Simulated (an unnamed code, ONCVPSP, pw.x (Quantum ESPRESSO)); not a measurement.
**What a changed setting does to a pw.x run (bcc Zr)**

Potential: optimised norm-conserving Vanderbilt (ONCV), ONCVPSP 4.0.1.1 (patched build), PBE; core [Kr], reference 4d2 5s2; waves: 5s: rc 3.15 bohr, ncon 4, nbas 9, qcut 1.7 1/bohr, 3 projectors, debl 1 Ha; p scattering state at 0.22 Ha: rc 3.35 bohr, ncon 3, nbas 7, qcut 2.9 1/bohr, 2 projectors, debl 3.5 Ha; 4d: rc 2.25 bohr, ncon 3, nbas 8, qcut 6.8 1/bohr, 3 projectors, debl 3.1 Ha; local part: polynomial inside 1.75 bohr (lpopt 5, dvloc0 -1 Ha); core correction: none. In the p channel the program set the typed energies aside and used 0.050, 3.550 Ha.

The reference run (k-mesh 13³, cutoffs 50/200 Ry, Fermi–Dirac 0.01 Ry, mixing_beta 0.4, conv_thr 1e-9, no spin) gives -1.34 GPa at 23.074 Å³/atom, where all-electron LAPW gives -0.34 GPa. This run, with its own iteration cap, changes k-mesh points per axis to 1, a wrong or extreme entry chosen on purpose.

```
&control
  calculation='scf', prefix='x', pseudo_dir='./', outdir='./tmp', tstress=.true., disk_io='none'
/
&system
  ibrav=0, nat=1, ntyp=1, ecutwfc=50, ecutrho=200, nbnd=9,
  occupations='smearing', smearing='fd', degauss=0.01
/
&electrons
  conv_thr=1e-09, mixing_beta=0.4, electron_maxstep=70
/
ATOMIC_SPECIES
Zr 1.0 Zr.UPF
CELL_PARAMETERS angstrom
  -1.79344322 1.79344322 1.79344322
  1.79344322 -1.79344322 1.79344322
  1.79344322 1.79344322 -1.79344322
ATOMIC_POSITIONS crystal
Zr 0.0000 0.0000 0.0000
K_POINTS automatic
1 1 1 0 0 0
```

```bash
pw.x < Zr.scf.in > Zr.scf.out
```

Task: How does the run end?

Result: It converges in 15 iterations; the free energy moves by -3.37 eV/atom and the pressure by +19.92 GPa. The result is not a property of the crystal.

```
Message from routine setup:
     using ibrav=0 with symmetry is DISCOURAGED, use correct ibrav instead
     lattice parameter (alat)  =       5.8701  a.u.
     unit-cell volume          =     155.7111 (a.u.)^3
     number of electrons       =         4.00
     number of Kohn-Sham states=            9
     kinetic-energy cutoff     =      50.0000  Ry
     charge density cutoff     =     200.0000  Ry
     scf convergence threshold =      1.0E-09
     Exchange-correlation= PBE
     number of k points=     1  Fermi-Dirac smearing, width (Ry)=  0.0100
     iteration #  1     ecut=    50.00 Ry     beta= 0.40
     total energy              =      -6.29614359 Ry
     estimated scf accuracy    <       0.02006344 Ry
     iteration #  2     ecut=    50.00 Ry     beta= 0.40
     total energy              =      -6.31423996 Ry
     estimated scf accuracy    <       0.00742513 Ry
     iteration #  3     ecut=    50.00 Ry     beta= 0.40
     total energy              =      -6.31503732 Ry
     estimated scf accuracy    <       0.00002009 Ry
     [... 9 iterations left out ...]
     iteration # 13     ecut=    50.00 Ry     beta= 0.40
     total energy              =      -6.31506706 Ry
     estimated scf accuracy    <          4.3E-09 Ry
     iteration # 14     ecut=    50.00 Ry     beta= 0.40
     total energy              =      -6.31506712 Ry
     estimated scf accuracy    <       0.00000012 Ry
     iteration # 15     ecut=    50.00 Ry     beta= 0.40
     the Fermi energy is     8.9387 ev
!    total energy              =      -6.31506713 Ry
     estimated scf accuracy    <          5.9E-10 Ry
     smearing contrib. (-TS)   =      -0.03819085 Ry
     The total energy is F=E-TS. E is the sum of the following terms:
     one-electron contribution =       4.42801560 Ry
     hartree contribution      =       0.08086989 Ry
     xc contribution           =      -2.19536136 Ry
     ewald contribution        =      -8.59040042 Ry
     convergence has been achieved in  15 iterations
          total   stress  (Ry/bohr**3)                   (kbar)     P=      185.76
     Message from routine punch:
     Nothing written, as per user request (disk_io='none')
```

The run took about 1 s on one core of a shared host (AMD EPYC 9R45 96-Core Processor, 96 threads, 376 GiB, load 78).

The version of Quantum ESPRESSO was 7.5.
